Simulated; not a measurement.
4 guesses for B4Pd and where they end

Computed with DFT PBE, scalar-relativistic, plane waves, PAW. Settings: cutoff 420 eV, Γ-centred meshes spaced at most about 0.3 Å⁻¹, and about 0.25 Å⁻¹ or finer for metals (2π included), Gaussian smearing. No spin polarisation in the final relaxations.

Each guess was relaxed in cell and atoms at zero pressure, within the symmetry of its start. All energies are static (0 K, no zero-point motion). Coordination counts B atoms around Pd (those within 1.25 times the shortest such distance or 1.15 times the sum of covalent radii; a plus sign parts nearer from farther groups).

```json
{"guess": "1", "made from": "NbF4 type", "start group": "I4/mmm", "V start (Å³/atom)": "9.9", "end group": "?", "V end (Å³/atom)": "?", "coordination at the end": "?", "gap on mesh (eV)": "?", "E over the lowest end (meV/atom)": "?"}
{"guess": "2", "made from": "Ni4W type", "start group": "I4/m", "V start (Å³/atom)": "9.3", "end group": "I4/mmm", "V end (Å³/atom)": "9.9", "coordination at the end": "Pd 4", "gap on mesh (eV)": "0", "E over the lowest end (meV/atom)": "368"}
{"guess": "3", "made from": "random cell", "start group": "P-6m2", "V start (Å³/atom)": "9.9", "end group": "P-6m2", "V end (Å³/atom)": "9.3", "coordination at the end": "Pd 2+6", "gap on mesh (eV)": "0", "E over the lowest end (meV/atom)": "37"}
{"guess": "4", "made from": "random cell", "start group": "P-6m2", "V start (Å³/atom)": "11.1", "end group": "P-6m2", "V end (Å³/atom)": "9.2", "coordination at the end": "Pd 6", "gap on mesh (eV)": "0", "E over the lowest end (meV/atom)": "0"}
```

Guess 1 as it starts:

```
B Pd
1.0
    -1.84145    1.84145    3.66483
     1.84145   -1.84145    3.66483
     1.84145    1.84145   -3.66483
B Pd
4 1
Direct
  0.50000 0.00000 0.50000
  0.00000 0.50000 0.50000
  0.22770 0.22770 0.00000
  0.77230 0.77230 0.00000
  0.00000 0.00000 0.00000
```

Question: Fill in the missing row: what does this guess relax into, and where does it rank?

Answer: It ends in space group I4/mmm (No. 139), with a = 4.254 Å, c = 5.721 Å, 10.4 Å³/atom and no gap; its coordination is Pd 6. It lies 0.94 eV/atom over the lowest end, above guess 2 and so the highest of the set. Counting B atoms around Pd, this end and the lowest (guess 4) both have Pd 6. This end holds B–B pairs (shortest 1.57 Å); the lowest (guess 4) holds B–B nets (shortest 1.59 Å).

```cif
data_structure
_symmetry_space_group_name_H-M 'P 1'
_symmetry_Int_Tables_number 1
_cell_length_a 4.1511
_cell_length_b 4.1511
_cell_length_c 4.1511
_cell_angle_alpha 118.352
_cell_angle_beta 118.352
_cell_angle_gamma 92.879
_cell_volume 51.77
loop_
_atom_site_label
_atom_site_type_symbol
_atom_site_fract_x
_atom_site_fract_y
_atom_site_fract_z
_atom_site_occupancy
B1 B 0.50000 0.00000 0.50000 1
B2 B 0.00000 0.50000 0.50000 1
B3 B 0.36251 0.36251 0.00000 1
B4 B 0.63749 0.63749 0.00000 1
Pd1 Pd 0.00000 0.00000 0.00000 1
```

Formation energies are uncorrected and refer to the elements' standard structures at the same level.

Question: Is the lowest end bound against the elements?

Answer: No: its formation energy is +0.44 eV/atom. It can't be a ground state, since the elements alone are lower.

Cells relaxed within their symmetry can be saddle points. A lower structure may well exist outside this small set. Some structure types and database cells were kept out of the candidates from the start, so a known form may be missing.

Timing: 4 of the runs behind this (PBE cell relaxation; inputs of 5 atoms) needed 13 to 35 s of wall time each, on one thread of Intel Xeon 6975P-C (Granite Rapids). Launch command: `dft run input.yaml --threads 1 --pin off --max-ram 2560MiB --backend cpu --events-out ev --progress --plain --runs-dir out`. The hosts were shared, so the times are rough. The program was a development build.
